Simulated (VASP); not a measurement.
Write the native input for VASP 6.6.1 that does the following.

| Quantity | Value |
| --- | --- |
| Task | work function |
| Functional | PBE |
| Potentials or basis | VASP PAW PBE potentials, release 64 (Rh_pv) |
| Cutoff | 520 eV |
| k mesh | 14 × 14 × 1 |
| Occupations | methfessel-paxton, width 0.1 eV |
| Spin | no spin polarisation |
| Dipole correction | yes |
| Further INCAR settings | ALGO = Fast; EDIFF = 1e-07 |

The structure of Rh lies in POSCAR:

```
Rh                                      
1.0
    2.7193470000      0.0000000000      0.0000000000
   -1.3596735000      2.3550235400      0.0000000000
    0.0000000000      0.0000000000     21.2445491100
  Rh            
     1
Direct
     0.6666669999999968    0.3333330000000032    0.5000000000000000
```

The cell was built by a generator and needn't be a form met in nature.

One way to write it, as run:

INCAR

```
PREC     = Accurate       # precision mode
ENCUT    = 520            # plane-wave cutoff, eV
EDIFF    = 1E-7           # SCF threshold, eV
ISMEAR   = 1              # smearing method
SIGMA    = 0.1            # smearing width, eV
LREAL    = F              # projectors in reciprocal space
LASPH    = T              # aspherical terms in the spheres
NELM     = 60             # most SCF steps
ALGO     = Fast           # electronic algorithm
ISIF     = 2              # what is computed and relaxed
LWAVE    = F              # write WAVECAR
LCHARG   = T              # write CHGCAR
LDIPOL   = T            
IDIPOL   = 3            
DIPOL    = 0.5 0.5 0.500
GGA      = PE             # functional
LELF     = T              # ELF
LVHAR    = T            
LVACPOTAV= T
```

KPOINTS

```
regular mesh
0
Gamma
  14 14 1
```

Potentials or basis: VASP PAW PBE potentials, release 64 (Rh_pv).

Command:

```bash
$ cat potpaw_PBE.64/Rh_pv/POTCAR > POTCAR
$ mpirun -np 1 vasp_std > vasp.out
```

It gave:

```yaml
Band_gap_on_the_k_mesh: none (metal or under the smearing width)
Work_function_of_the_upper_face: 6.00 eV
Work_function_of_the_lower_face: 6.00 eV
```

Run time: 64 s on 1 thread of Intel(R) Xeon(R) Platinum 8375C CPU @ 2.90GHz (Ice Lake), on a shared host, peak memory 0.24 GiB.
